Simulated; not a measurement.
A crystal relaxed with r2SCAN has space group R3c:H (No. 161) and a = 5.016 Å, c = 13.052 Å.

```csv
atom,site,x,y,z
Xx,6a,0.0000,0.0000,0.2283
Ge,6a,0.3333,0.6667,0.1713
O,18b,0.0425,0.7208,0.0984
```

r2SCAN gives a direct gap of 2.46 eV at Γ. HSE06 gives a direct gap of 3.68 eV at Γ. The PBE gap is direct at Γ: 1.83 eV. Meshes: r2SCAN 6×6×6, HSE06 4×4×4, PBE 6×6×6. r2SCAN's ε∞ is 4.3 along x and y, 4.2 along z.

Q: Which element is Xx?
A. Hg
B. Cd
C. Mg
D. Zn

A: D. Xx is Zn: ZnGeO3 in the LiNbO3 structure. Around Zn lie 6 O at 1.97–2.28 Å; around Ge lie 6 O at 1.87–1.95 Å; around O lie 2 Ge at 1.87–1.95 Å and 2 Zn at 1.97–2.28 Å.

These are computed values for a spin-unpolarised cell that may be hypothetical; none is a measurement.

The runs are scalar-relativistic, without spin-orbit coupling.

The meshes of the hybrids are coarse, so their gaps aren't converged to the digits shown.

For a response run the program warns that the ground state's bands aren't all converged, so ε∞ carries an extra error.

Timing: 7 timed runs behind this (inputs of 10 atoms) took 13 to 82 s of wall time each (median 63 s), on 2 threads of AMD EPYC 7R13 (Zen 3), plus one NVIDIA H100 GPU for 3 of the runs. The hosts were shared, so the times are rough. The program was a development build.
